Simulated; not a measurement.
# Structure relaxation of NiH

Computed with DFT PBE, scalar-relativistic, plane waves, PAW. Cutoff 420 eV, Γ-centred k mesh, Gaussian smearing, no spin polarisation in the final step.

NiH was placed on the CrB structure type (Cmcm, No. 63), with Ni in place of Cr, H in place of B, at a guessed volume.

```xyz
4
Lattice="1.3300 -3.5093 0.0000 1.3300 3.5093 0.0000 0.0000 0.0000 2.6421" Properties=species:S:1:pos:R:3 pbc="T T T"
Ni    1.3300   -2.4846    1.9816
Ni    1.3300    2.4846    0.6605
H     1.3300   -0.3509    1.9816
H     1.3300    0.3509    0.6605
```

Cell and atoms relax at zero pressure; the relaxation can't lower the symmetry of the start. After a coarse first stage the cell is made exact in the group found at 0.06 Å.

The zero of energy is the elements' standard structures at the same level (H₂ as a molecule); no fitted shifts are applied.

(1) Describe the relaxed structure.

(2) What are its volume, energy, density and gap?

Results:

(1) It keeps Cmcm (No. 63), but not the shape of the type it started on. Conventional cell: a = 2.552 Å, b = 8.369 Å, c = 2.537 Å. Ni is coordinated by 5 H at 1.80–1.89 Å; H has 5 Ni at 1.80–1.89 Å.

Space group Cmcm (No. 63). a = 2.552 Å, b = 8.369 Å, c = 2.537 Å, α = 90.00°, β = 90.00°, γ = 90.00°
```tsv
atom	site	symmetry	x	y	z
Ni	4c	m2m	0.0000	0.1354	0.2500
H	4c	m2m	0.0000	0.3611	0.2500
```

(2) The volume per atom is 6.77 Å³. The density is 7.32 g/cm³ and the energy over the elements is 0.05 eV/atom. The gap on the 18×18×18 mesh is 0 eV (a metal).

The final run used a 18×18×18 mesh on its 4-atom cell and 0.10 eV smearing. The k mesh leaves about 4 meV/atom of noise in metals. A structure relaxed within its symmetry needn't be a true minimum.

Cost: 3 runs of about 3.3 core-minutes in all, on Arm Neoverse V1 (shared hosts).